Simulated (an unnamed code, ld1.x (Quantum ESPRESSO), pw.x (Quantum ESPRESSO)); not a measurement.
# From atom to crystal: TM potential for tungsten (W)

```
Element                 : W
Generator               : ld1.x (Quantum ESPRESSO) 7.5
Type                    : norm-conserving Troullier–Martins (Kleinman–Bylander form)
Functional              : PBE
Relativity              : scalar-relativistic
Frozen core             : [Xe] 4f14
Valence charge          : 6
Reference configuration : 5d4.5 6s1.5 6p0
Partial waves           : 6p (bound, empty): rc 3.85 bohr; 5d (bound): rc 1.90 bohr; 6s (bound): rc 2.10 bohr
Local potential         : the s channel
Core correction         : Bessel-smoothed model core, default radius (core density twice the valence density)
```

Atomic tests: cutoffs needed: 30 Ry and 40 Ry (the cutoffs (Ry, on a coarse ladder) from which the occupation-weighted sum of valence levels, in a spherical-Bessel basis at the reference potential, stays within 10 and 1 mRy of its value at 400 Ry); ghost test: no extra level below or beside the all-electron valence levels (p, d, s, f tested) (spherical-Bessel basis up to 400 Ry, 20 bohr box); largest excitation error: -292 meV (all-electron minus pseudo) for 5d3 6s0 6p0, out of 7 test configurations.

Crystal test: diamond W in pw.x 7.5, no spin, 8³ k-points, Fermi–Dirac smearing 0.01 Ry, cutoffs 50/200 Ry. The reference is all-electron LAPW (unnamed code) with the same functional, mesh and smearing; V0 and B0 come from Birch–Murnaghan fits to the pressures at five volumes. Errors are pseudo minus all-electron; Δ is the rms difference of the E(V) curves that follow from these fits, minima aligned, over ±6 % about the mean V0. Mesh and smearing are coarse, so the numbers serve the comparison and aren't converged zero-temperature values; the lattice is a test structure that the element need not adopt.

| V (Å³/atom) | P all-electron (GPa) | P pseudo (GPa) |
| --- | --- | --- |
| 23.598 | 6.65 | 7.39 |
| 24.219 | 3.09 | 3.80 |
| 24.840 | -0.08 | 0.63 |
| 25.461 | -2.88 | -2.19 |
| 26.082 | -5.37 | -4.71 |

All-electron: a0 = 5.834 Å (V0 = 24.82 Å³/atom), B0 = 119.3 GPa.

Pseudopotential: mean pressure error (GPa): +0.70; a0 (Å): 5.846; a0 error (%): +0.20; B0 error (%): -1.6; Δ (meV/atom): 3.8. The largest radius (3.85 bohr) exceeds half the bond length (2.39 bohr), so the spheres overlap, which is one possible source of error among others.

Task: At the middle volume, how do free energy and pressure move when the wave cutoff is lowered (ecutrho kept at four times it)?

Result:

```tsv
cutoff (Ry)	shift of F (meV/atom)	shift of P (GPa)
22	+964.2	-25.88
30	+82.3	-3.68
40	+5.6	+0.18
```

Input at the middle volume:

```
&control
  calculation='scf', prefix='x', pseudo_dir='./', outdir='./tmp', tstress=.true., disk_io='none'
/
&system
  ibrav=0, nat=2, ntyp=1, ecutwfc=50, ecutrho=200, nbnd=14,
  occupations='smearing', smearing='fd', degauss=0.01
/
&electrons
  conv_thr=1e-09, mixing_beta=0.4, electron_maxstep=70
/
ATOMIC_SPECIES
W 1.0 W.UPF
CELL_PARAMETERS angstrom
  0.00000000 2.91776648 2.91776648
  2.91776648 0.00000000 2.91776648
  2.91776648 2.91776648 0.00000000
ATOMIC_POSITIONS crystal
W 0.0000 0.0000 0.0000
W 0.2500 0.2500 0.2500
K_POINTS automatic
8 8 8 0 0 0
```

```bash
pw.x < W.scf.in > W.scf.out
```

Lines of the output:

```
Message from routine setup:
     using ibrav=0 with symmetry is DISCOURAGED, use correct ibrav instead
     lattice parameter (alat)  =       7.7977  a.u.
     unit-cell volume          =     335.2573 (a.u.)^3
     number of electrons       =        12.00
     number of Kohn-Sham states=           14
     kinetic-energy cutoff     =      50.0000  Ry
     charge density cutoff     =     200.0000  Ry
     scf convergence threshold =      1.0E-09
     Exchange-correlation= PBE
     number of k points=    29  Fermi-Dirac smearing, width (Ry)=  0.0100
     iteration #  1     ecut=    50.00 Ry     beta= 0.40
     total energy              =     -84.48529218 Ry
     estimated scf accuracy    <       0.05191492 Ry
     iteration #  2     ecut=    50.00 Ry     beta= 0.40
     total energy              =     -84.48062416 Ry
     estimated scf accuracy    <       0.01579009 Ry
     iteration #  3     ecut=    50.00 Ry     beta= 0.40
     total energy              =     -84.48156161 Ry
     estimated scf accuracy    <       0.00004926 Ry
     iteration #  4     ecut=    50.00 Ry     beta= 0.40
     total energy              =     -84.48162355 Ry
     estimated scf accuracy    <       0.00001119 Ry
     iteration #  5     ecut=    50.00 Ry     beta= 0.40
     total energy              =     -84.48162634 Ry
     estimated scf accuracy    <       0.00000327 Ry
     iteration #  6     ecut=    50.00 Ry     beta= 0.40
     total energy              =     -84.48162653 Ry
     estimated scf accuracy    <       0.00000028 Ry
     iteration #  7     ecut=    50.00 Ry     beta= 0.40
     the Fermi energy is     7.8450 ev
!    total energy              =     -84.48162658 Ry
     estimated scf accuracy    <          7.4E-10 Ry
     smearing contrib. (-TS)   =      -0.01282936 Ry
     The total energy is F=E-TS. E is the sum of the following terms:
     one-electron contribution =      12.53295371 Ry
     hartree contribution      =       3.05397213 Ry
     xc contribution           =     -64.88479751 Ry
     ewald contribution        =     -35.17092554 Ry
     convergence has been achieved in   7 iterations
          total   stress  (Ry/bohr**3)                   (kbar)     P=        6.31
     Message from routine punch:
     Nothing written, as per user request (disk_io='none')
```

The run at the middle volume (29 k-points, 7 iterations) took about 7.6 s on one core of a shared host (Neoverse-V2, 96 threads, 742 GiB, load 28).
